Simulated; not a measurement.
All numbers below come from DFT PBE, scalar-relativistic, plane waves, PAW. All cells share a 420 eV cutoff and Γ-centred k meshes spaced at most about 0.3 Å⁻¹ (about 0.25 or finer for metals, 2π included). Spin is collinear in cells that carry moments; the others ran without spin or lost their moments.

These are static total energies at zero pressure.

Compare these two cells of HfMoSe4, each relaxed at this level.

A. (parallel moments up to 1.4 μB, with smaller opposite ones on Hf)

Space group F-43m (No. 216). a = 7.805 Å, b = 7.805 Å, c = 7.805 Å, α = 90.00°, β = 90.00°, γ = 90.00°
| atom | site | symmetry | x | y | z |
| --- | --- | --- | --- | --- | --- |
| Hf | 4a | -43m | 0.0000 | 0.0000 | 0.0000 |
| Mo | 4d | -43m | 0.2500 | 0.2500 | 0.7500 |
| Se | 16e | .3m | 0.3752 | 0.1248 | 0.1248 |

B. (no moments)

Space group F-43m (No. 216). a = 9.746 Å, b = 9.746 Å, c = 9.746 Å, α = 90.00°, β = 90.00°, γ = 90.00°
| atom | site | symmetry | x | y | z |
| --- | --- | --- | --- | --- | --- |
| Hf | 4d | -43m | 0.2500 | 0.2500 | 0.7500 |
| Mo | 4c | -43m | 0.2500 | 0.2500 | 0.2500 |
| Se | 16e | .3m | 0.6133 | 0.1133 | 0.8867 |

Task: Which would you expect to be lower, and how large is the difference?

Result: B is lower, by 174 meV/atom. A has space group F-43m (No. 216), 19.8 Å³/atom and no gap on its mesh; B has space group F-43m (No. 216), 38.6 Å³/atom and no gap. Counting Se atoms around Hf and Mo (those within 1.25 times the shortest such distance or 1.15 times the sum of covalent radii, 1.27 where that leaves under three; the shortest distance is added where it exceeds 1.18 times the sum of covalent radii), A has Hf 12, Mo 12 from 3.2 Å and B has Hf 12 from 4.0 Å, Mo 4. Their magnetic states differ too. The lower one is the more open, so pressure narrows the difference. Even the lower one lies +0.76 eV/atom against the reference forms of the elements (uncorrected), so neither is stable at this level. Both come from invented guesses. The lowest form computed isn't among them: it has Hf and Mo ordered on fluorite sites, space group P4/mmm (No. 123), 22.2 Å³/atom and lies 1.22 eV/atom below the best shown.

These runs have no spin–orbit coupling, which can matter for Hf. The magnetic state reached may not be the lowest. Cells relaxed within their symmetry can be saddle points. Some types were kept out of the candidates beforehand, so the set may lack a known form.
